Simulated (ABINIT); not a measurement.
# TaC (P-6m2) in ABINIT: reference runs

Aim: a first look at TaC with PBE, on the cell as given.

Program: ABINIT 10.8.3 (patched build). These are calculated values, not measurements. Logs are shortened: lines on timing, memory, paths and dates and some standing lists are left out, and cuts for length are marked. The log counts tension as positive stress, the text compression.

## Step 1: The structure

Symmetry: P-6m2, No. 187, hexagonal system. The conventional cell has a = 3.052 Å, b = 3.052 Å, c = 2.878 Å, α = 90.00°, β = 90.00°, γ = 120.00°. Around Ta (site symmetry -6m2) lie 6 C at 2.27 Å. C (site symmetry -6m2) has 6 Ta at 2.27 Å as nearest neighbours.

The cell was built by a generator and needn't be a form met in nature.

## Step 2: Single point, PBE

Contents of run.abi:

```
# Pseudopotentials
pp_dirpath "./"
pseudos "Ta.GGA_PBE-JTH.xml, C.GGA_PBE-JTH.xml"

# Structure
structure "poscar:POSCAR"
natom 2

# Plane-wave basis
ecut 517.016339 eV
pawecutdg 38.0
pawxcdev 0

# k points
kptopt 1
ngkpt 10 10 9
nshiftk 1
shiftk 0.0 0.0 0.0

# Exchange and correlation
ixc 11

# Bands and occupations
nband 13
occopt 3
tsmear 0.05 eV

# SCF cycle
nstep 100
tolvrs 1.0e-9

# Output
iomode 3
prtwf 0
prtden 0
prteig 0
prtebands 0
enunit 1
```

Contents of POSCAR:

```
TaC
1.0
    3.0515200000      0.0000000000      0.0000000000
   -1.5257600000      2.6426900000      0.0000000000
    0.0000000000      0.0000000000      2.8783400000
Ta C
1 1
Direct
    0.6666700000      0.3333300000      0.0000000000  Ta
    0.3333300000      0.6666700000      0.5000000000  C
```

Potentials or basis: JTH PAW PBE v2.0.

On the command line:

```console
> abinit run.abi > log 2>&1
```

run.abo:

```text
.Version 10.8.3 of ABINIT
 Symmetries : space group Am m 2 (# 38); Bravais oC (1-face-center ortho.)
================================================================================
 Values of the parameters that define the memory need of the present run
     intxc =       0    ionmov =       0      iscf =      17    lmnmax =      18
     lnmax =       6     mgfft =      24  mpssoang =       3    mqgrid =    3001
     natom =       2  nloc_mem =       2    nspden =       1   nspinor =       1
    nsppol =       1      nsym =       4    n1xccc =       1    ntypat =       2
    occopt =       3   xclevel =       2
       mpw =         636          nfft =       13824          nkpt =         155
 PAW method is used; the additional fine FFT grid is defined by:
   mgfftf=        36    nfftf =     41472
================================================================================
================================================================================

--------------------------------------------------------------------------------
------------- Echo of variables that govern the present computation ------------
--------------------------------------------------------------------------------
 -outvars: echo values of preprocessed input variables --------
            acell      5.7665339254E+00  5.7665339254E+00  5.4392742972E+00 Bohr
              amu      1.80947900E+02  1.20110000E+01
             ecut      1.90000000E+01 Hartree
           enunit           1
                       outvar_i_n : Printing only first  50 k-points.
              ixc          11
                       outvar_i_n : Printing only first  50 k-points.
         kptrlatt       10    0    0      0   10    0      0    0    9
          kptrlen      4.89534687E+01
            natom           2
            nband          13
            ngfft          24      24      24
          ngfftdg          36      36      32
             nkpt         155
            nstep         100
             nsym           4
           ntypat           2
                       prtocc : prtvol=0, do not print more k-points.
           occopt           3
        pawecutdg      3.80000000E+01 Hartree
         pawxcdev           0
           prtden           0
        prtebands           0
           prteig           0
            prtwf           0
            rprim      1.0000000000E+00  3.1461017676E-07  0.0000000000E+00
                      -5.0000081738E-01  8.6602493187E-01  0.0000000000E+00
                       0.0000000000E+00  0.0000000000E+00  1.0000000000E+00
          spgroup          38
           tolvrs      1.00000000E-09
           tsmear      1.83746611E-03 Hartree
            typat      1  2
           useylm           1
                       outvars : Printing only first  50 k-points.
           xangst      1.5257735948E+00  8.8088881774E-01  0.0000000000E+00
                      -1.6920435847E-05  1.7618031023E+00  1.4391700000E+00
            xcart      2.8832942242E+00  1.6646386129E+00  0.0000000000E+00
                      -3.1974989681E-05  3.3293253512E+00  2.7196371486E+00
             xred      6.6667000000E-01  3.3333000000E-01  0.0000000000E+00
                       3.3333000000E-01  6.6667000000E-01  5.0000000000E-01
            znucl       73.00000    6.00000

================================================================================

 chkinp: Checking input parameters for consistency.

================================================================================
== DATASET  1 ==================================================================

--- !DatasetInfo
iteration_state: {dtset: 1, }
dimensions: {natom: 2, nkpt: 155, mband: 13, nsppol: 1, nspinor: 1, nspden: 1, mpw: 636, }
cutoff_energies: {ecut:  19.0, pawecutdg:  38.0, }
electrons: {nelect:   1.70000000E+01, charge:   0.00000000E+00, occopt:   3.00000000E+00, tsmear:   1.83746611E-03, }
meta: {optdriver: 0, ionmov: 0, optcell: 0, iscf: 17, paral_kgb: 0, }
...

 Exchange-correlation functional for the present dataset will be:
  GGA: Perdew-Burke-Ernzerhof functional - ixc=11
  J.P.Perdew, K.Burke, M.Ernzerhof, PRL 77, 3865 (1996)

 Real(R)+Recip(G) space primitive vectors, cartesian coordinates (Bohr,Bohr^-1):
 R(1)=  5.7665339  0.0000018  0.0000000  G(1)=  0.1734144  0.1001210  0.0000000
 R(2)= -2.8832717  4.9939621  0.0000000  G(2)= -0.0000001  0.2002418  0.0000000
 R(3)=  0.0000000  0.0000000  5.4392743  G(3)=  0.0000000  0.0000000  0.1838481
 Unit cell volume ucvol=  1.5663945E+02 bohr^3
 Angles (23,13,12)=  9.00000000E+01  9.00000000E+01  1.20000036E+02 degrees

 Coarse grid specifications (used for wave-functions):

 getcut: wavevector=  0.0000  0.0000  0.0000  ngfft=  24  24  24
         ecut(hartree)=     19.000   => boxcut(ratio)=   2.12107

 Fine grid specifications (used for densities):

 getcut: wavevector=  0.0000  0.0000  0.0000  ngfft=  36  36  32
         ecut(hartree)=     38.000   => boxcut(ratio)=   2.12008

--- Pseudopotential description ------------------------------------------------
- pspini: atom type   1  psp file is ./Ta.GGA_PBE-JTH.xml
 Pseudopotential format is: paw10
 basis_size (lnmax)=  6 (lmn_size= 18), orbitals=   0   0   1   1   2   2
 Spheres core radius: rc_sph= 2.41973345
 Shapefunction is SIN type: shapef(r)=[sin(pi*r/rshp)/(pi*r/rshp)]**2
 Radius for shape functions =  2.11065461
 Compensation charge density is not taken into account in XC energy/potential

- pspini: atom type   2  psp file is ./C.GGA_PBE-JTH.xml
 Pseudopotential format is: paw10
 basis_size (lnmax)=  4 (lmn_size=  8), orbitals=   0   0   1   1
 Spheres core radius: rc_sph= 1.50736703
 Shapefunction is SIN type: shapef(r)=[sin(pi*r/rshp)/(pi*r/rshp)]**2
 Radius for shape functions =  1.30052589
 Compensation charge density is not taken into account in XC energy/potential

   1.38181789E+03                                ecore*ucvol(ha*bohr**3)
--------------------------------------------------------------------------------

================================================================================

--- !BeginCycle
iteration_state: {dtset: 1, }
solver: {iscf: 17, nstep: 100, nline: 4, wfoptalg: 10, }
tolerances: {tolvrs: 1.00E-09, }
...

     iter   Etot(hartree)      deltaE(h)  residm     nres2
 ETOT  1  -62.427993632455    -6.243E+01 1.154E+01 3.902E+00
 ETOT  2  -64.776060087209    -2.348E+00 1.989E-01 1.101E+01
 ETOT  3  -64.741967966700     3.409E-02 3.035E-01 2.835E+00
 ETOT  4  -64.732694693784     9.273E-03 7.677E-02 4.572E-01
 ETOT  5  -64.730945748223     1.749E-03 1.209E-02 1.960E-02
 ETOT  6  -64.731075113218    -1.294E-04 4.265E-03 3.068E-03
 ETOT  7  -64.731072107355     3.006E-06 6.436E-04 1.101E-03
 ETOT  8  -64.731068425284     3.682E-06 7.651E-04 1.130E-05
 ETOT  9  -64.731068659953    -2.347E-07 4.189E-04 3.245E-06
 ETOT 10  -64.731068654507     5.446E-09 6.048E-04 1.346E-07
 ETOT 11  -64.731068655570    -1.063E-09 3.319E-04 3.848E-08
 ETOT 12  -64.731068655480     9.031E-11 4.551E-04 4.040E-10

 At SCF step   12       nres2   =  4.04E-10 < tolvrs=  1.00E-09 =>converged.

 Cartesian components of stress tensor (hartree/bohr^3)
  sigma(1 1)=  3.48893174E-06  sigma(3 2)=  0.00000000E+00
  sigma(2 2)=  3.44570851E-06  sigma(3 1)=  0.00000000E+00
  sigma(3 3)= -1.50417391E-05  sigma(2 1)= -3.74323064E-08

--- !ResultsGS
iteration_state: {dtset: 1, }
comment   : Summary of ground state results
lattice_vectors:
- [  5.7665339,   0.0000018,   0.0000000, ]
- [ -2.8832717,   4.9939621,   0.0000000, ]
- [  0.0000000,   0.0000000,   5.4392743, ]
lattice_lengths: [   5.76653,    5.76653,    5.43927, ]
lattice_angles: [ 90.000,  90.000, 120.000, ] # degrees, (23, 13, 12)
lattice_volume:   1.5663945E+02
convergence: {deltae:  9.031E-11, res2:  4.040E-10, residm:  4.551E-04, diffor: null, }
etotal    :  -6.47310687E+01
entropy   :   0.00000000E+00
fermie    :   1.16210353E-01
cartesian_stress_tensor: # hartree/bohr^3
- [  3.48893174E-06,  -3.74323064E-08,   0.00000000E+00, ]
- [ -3.74323064E-08,   3.44570851E-06,   0.00000000E+00, ]
- [  0.00000000E+00,   0.00000000E+00,  -1.50417391E-05, ]
pressure_GPa:   7.9506E-02
xred      :
- [  6.6667E-01,   3.3333E-01,   0.0000E+00, Ta]
- [  3.3333E-01,   6.6667E-01,   5.0000E-01,  C]
cartesian_forces: # hartree/bohr
- [ -5.93135801E-06,   3.42446617E-06,  -0.00000000E+00, ]
- [  5.93135801E-06,  -3.42446617E-06,  -0.00000000E+00, ]
force_length_stats: {min:   6.84893980E-06, max:   6.84893980E-06, mean:   6.84893980E-06, }
...

 Integrated electronic density in atomic spheres:
 ------------------------------------------------
 Atom  Sphere_radius  Integrated_density
    1        2.41973         10.71050049
    2        1.50737          2.41340523

================================================================================

 ----iterations are completed or convergence reached----

 Mean square residual over all n,k,spin=   37.358E-08; max=  45.507E-05
 reduced coordinates (array xred) for    2 atoms
       0.666670000000      0.333330000000      0.000000000000
       0.333330000000      0.666670000000      0.500000000000
 rms dE/dt=  2.7930E-05; max dE/dt=  3.4721E-05; dE/dt below (all hartree)
    1       0.000033686071     -0.000033686071      0.000000000000
    2      -0.000034720671      0.000034720671      0.000000000000

 cartesian coordinates (angstrom) at end:
    1      1.52577359476415     0.88088881773872     0.00000000000000
    2     -0.00001692043585     1.76180310233872     1.43917000000000

 cartesian forces (hartree/bohr) at end:
    1     -0.00000593135801     0.00000342446617    -0.00000000000000
    2      0.00000593135801    -0.00000342446617    -0.00000000000000
 frms,max,avg= 3.9542372E-06 5.9313580E-06   8.971E-08 -5.179E-08  0.000E+00 h/b

 cartesian forces (eV/Angstrom) at end:
    1     -0.00030500269209     0.00017609313049    -0.00000000000000
    2      0.00030500269209    -0.00017609313049    -0.00000000000000
 frms,max,avg= 2.0333505E-04 3.0500269E-04   4.613E-06 -2.663E-06  0.000E+00 e/A
 length scales=  5.766533925426  5.766533925426  5.439274297245 bohr
              =  3.051518337164  3.051518337164  2.878340000000 angstroms
 Fermi (or HOMO) energy (eV) =   3.16224   Average Vxc (eV)= -12.88892
 Eigenvalues (   eV  ) for nkpt= 155  k points:
 kpt#   1, nband= 13, wtk=  0.00111, kpt=  0.0000  0.0000  0.0000 (reduced coord)
 -64.25455  -30.53233  -30.53232  -30.30085   -9.85377    0.57562    0.90073    0.90084
   4.18973    8.07320    8.07327    8.97771    9.48937
 prteigrs : prtvol=0 or 1, do not print more k-points.

--- !EnergyTerms
iteration_state     : {dtset: 1, }
comment             : Components of total free energy in Hartree
kinetic             :  9.25283209932175E+00
hartree             :  8.32236529369917E+00
xc                  : -1.03230086006326E+01
Ewald energy        : -5.58616293625856E+01
psp_core            :  8.82164699073586E+00
local_psp           : -9.56148739896392E+00
PAW spherical_terms : -1.53813265865802E+01
internal            : -6.47306075650056E+01
'-kT*entropy'       : -4.73429752441521E-04
total_energy        : -6.47310809947580E+01
total_energy_eV     : -1.76142244706824E+03
...

--- !EnergyTermsDC
iteration_state     : {dtset: 1, }
comment             : '"Double-counting" decomposition of free energy'
band_energy         : -1.19261619327587E+01
Ewald energy        : -5.58616293625856E+01
psp_core            :  8.82164699073586E+00
xc_dc               : -1.23926274411609E+01
PAW spherical_terms :  6.62817652004202E+00
internal            : -6.47305952257273E+01
'-kT*entropy'       : -4.73429752441521E-04
total_energy_dc     : -6.47310686554798E+01
total_energy_dc_eV  : -1.76142211129937E+03
...

--- !EnergyTermsWithPAWCore
iteration_state     : {dtset: 1, }
comment             : 'Components of total free energy, including PAW core contributions'
Total energy        : -1.56430334988999E+04
Total energy DC     : -1.56430334865607E+04
Total energy (eV)   : -4.25668626597386E+05
Total energy DC (eV): -4.25668626261617E+05
...

 Cartesian components of stress tensor (hartree/bohr^3)
  sigma(1 1)=  3.48893174E-06  sigma(3 2)=  0.00000000E+00
  sigma(2 2)=  3.44570851E-06  sigma(3 1)=  0.00000000E+00
  sigma(3 3)= -1.50417391E-05  sigma(2 1)= -3.74323064E-08

-Cartesian components of stress tensor (GPa)         [Pressure=  7.9506E-02 GPa]
- sigma(1 1)=  1.02647916E-01  sigma(3 2)=  0.00000000E+00
- sigma(2 2)=  1.01376244E-01  sigma(3 1)=  0.00000000E+00
- sigma(3 3)= -4.42543242E-01  sigma(2 1)= -1.10129648E-03

== END DATASET(S) ==============================================================
================================================================================

 -outvars: echo values of variables after computation  --------
            acell      5.7665339254E+00  5.7665339254E+00  5.4392742972E+00 Bohr
           etotal     -6.4731068655E+01
            fcart     -5.9313580112E-06  3.4244661683E-06 -0.0000000000E+00
                       5.9313580112E-06 -3.4244661683E-06 -0.0000000000E+00
            rprim      1.0000000000E+00  3.1461017676E-07  0.0000000000E+00
                      -5.0000081738E-01  8.6602493187E-01  0.0000000000E+00
                       0.0000000000E+00  0.0000000000E+00  1.0000000000E+00
           strten      3.4889317431E-06  3.4457085131E-06 -1.5041739076E-05
                       0.0000000000E+00  0.0000000000E+00 -3.7432306430E-08
           xangst      1.5257735948E+00  8.8088881774E-01  0.0000000000E+00
                      -1.6920435847E-05  1.7618031023E+00  1.4391700000E+00
             xred      6.6667000000E-01  3.3333000000E-01  0.0000000000E+00
                       3.3333000000E-01  6.6667000000E-01  5.0000000000E-01
 Calculation completed.
```

It took 33 s on 1 thread of Arm Neoverse V2, shared host; peak memory 0.14 GiB.

Results:

| Item | Value |
| --- | --- |
| Free energy | -1761.4221 eV |
| Pressure | 0.1 GPa |
| Band gap on the k mesh | none (metal or under the smearing width) |
| Valence electrons inside the program's atomic spheres | Ta 10.71; C 2.41 |

Stress tensor (GPa, compression positive):
```
-0.10  0.00  0.00
 0.00 -0.10  0.00
 0.00  0.00  0.44
```

## Step 3: Single point, PBE

Contents of run.py:

```python
import json, os
import numpy as np
from ase.units import GPa
from ase.calculators.abinit import Abinit, AbinitProfile
from ase.io import read

atoms = read('POSCAR')

profile = AbinitProfile(command='abinit', pp_paths=[os.path.abspath('pseudos')])
params = dict(
    pps='pawxml', xc='PBE',
    ecut=517.0163,
    pawecutdg=1034.0327,
    pawxcdev=0,
    kptopt=1,
    ngkpt=[10, 10, 9],
    nshiftk=1,
    shiftk=[0.0, 0.0, 0.0],
    ixc=11,
    nband=13,
    occopt=3,
    tsmear=0.05,
    nstep=100,
    tolvrs=1e-09,
    prtwf=0,
    prtden=0,
)

atoms.calc = Abinit(profile=profile, directory='run', **params)
energy = atoms.get_potential_energy()
forces = atoms.get_forces()
stress = atoms.get_stress()
print(f'energy {energy:.6f} eV')
print('forces (eV/A)')
print(np.round(forces, 5))
print('stress (GPa, Voigt, tension positive)', np.round(stress / GPa, 4))
json.dump(dict(energy=energy, forces=forces.tolist(), stress=stress.tolist(), cell=atoms.cell.tolist(), frac=atoms.get_scaled_positions(wrap=False).tolist()), open('results.json', 'w'))
```

Contents of POSCAR:

```
TaC
1.0
    3.0515200000      0.0000000000      0.0000000000
   -1.5257600000      2.6426900000      0.0000000000
    0.0000000000      0.0000000000      2.8783400000
Ta C
1 1
Direct
    0.6666700000      0.3333300000      0.0000000000
    0.3333300000      0.6666700000      0.5000000000
```

Potentials or basis: JTH PAW PBE v2.0.

On the command line:

```console
> python run.py
```

What it wrote:

```text
energy -1761.422444 eV
forces (eV/A)
[[-0.0003   0.00018 -0.     ]
 [ 0.0003  -0.00018 -0.     ]]
stress (GPa, Voigt, tension positive) [ 0.1026  0.1014 -0.4426  0.      0.     -0.0011]
```

abinit.in:

```text
ecut 517.0163 eV
ixc 11
kptopt 1
natom 2
nband 13
ngkpt
10 10 9
nshiftk 1
nsppol 1
nstep 100
occopt 3
pawecutdg 1034.0327 eV
pawxcdev 0
prtden 0
prtwf 0
shiftk
0.0 0.0 0.0
tolvrs 1e-09
tsmear 0.05 eV
#Definition of the unit cell
acell
1.00000000000000 1.00000000000000 1.00000000000000 Angstrom
rprim
3.05152000000000 0.00000000000000 0.00000000000000
-1.52576000000000 2.64269000000000 0.00000000000000
0.00000000000000 0.00000000000000 2.87834000000000
chkprim 0 # Allow non-primitive cells
#Definition of the atom types
ntypat 2
znucl 6 73
#Enumerate different atomic species
typat
 2 1
pseudos "./pseudos/C.GGA_PBE-JTH.xml,
./pseudos/Ta.GGA_PBE-JTH.xml"
#Definition of the atoms
xcart
2.88329736644229 1.66463679862821 0.00000000000000
-0.00002883268534 3.32932353685978 2.71963714852073
chkexit 1 # abinit.exit file in the running directory terminates after the current SCF
```

abinit.abo:

```text
.Version 10.8.3 of ABINIT
 Symmetries : space group Am m 2 (# 38); Bravais oC (1-face-center ortho.)
================================================================================
 Values of the parameters that define the memory need of the present run
     intxc =       0    ionmov =       0      iscf =      17    lmnmax =      18
[... 271 lines left out ...]
           strten      3.4888723958E-06  3.4456583603E-06 -1.5041973567E-05
                       0.0000000000E+00  0.0000000000E+00 -3.7424343779E-08
           xangst      1.5257735947E+00  8.8088881771E-01  0.0000000000E+00
                      -1.6920435848E-05  1.7618031023E+00  1.4391700000E+00
             xred      6.6666999998E-01  3.3332999999E-01  0.0000000000E+00
                       3.3332999999E-01  6.6666999998E-01  5.0000000000E-01
 Calculation completed.
```

Wall time 34 s (1 thread of Arm Neoverse V2, shared host); peak memory 0.13 GiB.

Results:

| Item | Value |
| --- | --- |
| Free energy | -1761.4221 eV |
| Pressure | 0.1 GPa |
| Band gap on the k mesh | none (metal or under the smearing width) |
| Valence electrons inside the program's atomic spheres | Ta 10.71; C 2.41 |
